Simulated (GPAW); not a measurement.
# MoP: single point with PBE

The system is MoP.

```
CELL_PARAMETERS angstrom
0.00000 2.47573 2.47573
2.47573 0.00000 2.47573
2.47573 2.47573 0.00000
ATOMIC_POSITIONS crystal
Mo 0.50000 0.50000 0.50000
P 0.00000 0.00000 0.00000
```

The cell was built by a generator and needn't be a form met in nature.

| Property | Result |
| --- | --- |
| Program | GPAW 26.7.0 |
| Task | single point |
| Functional | PBE |
| Potentials or basis | GPAW PAW data sets (gpaw-data 1.2.1) |
| Cutoff | 600 eV |
| Basis | pw |
| k mesh | 9 × 9 × 9 |
| Occupations | fermi-dirac, width 0.05 eV |
| Spin | no spin polarisation |
| Maxiter | 150 |

```
Pressure               : 0.4 GPa
Band gap on the k mesh : none (metal or under the smearing width)
```

Levels at points of the mesh, in eV from the Fermi level:
| k point | band 8 | band 9 | band 10 | band 11 | band 12 | band 13 |
| --- | --- | --- | --- | --- | --- | --- |
| (0.00, 0.00, 0.00) | -2.32 | -1.88 | -1.88 | -0.23 | -0.23 | -0.23 |

It took 13 s on 1 thread of Arm Neoverse V1, on a shared host, peak memory 0.14 GiB.
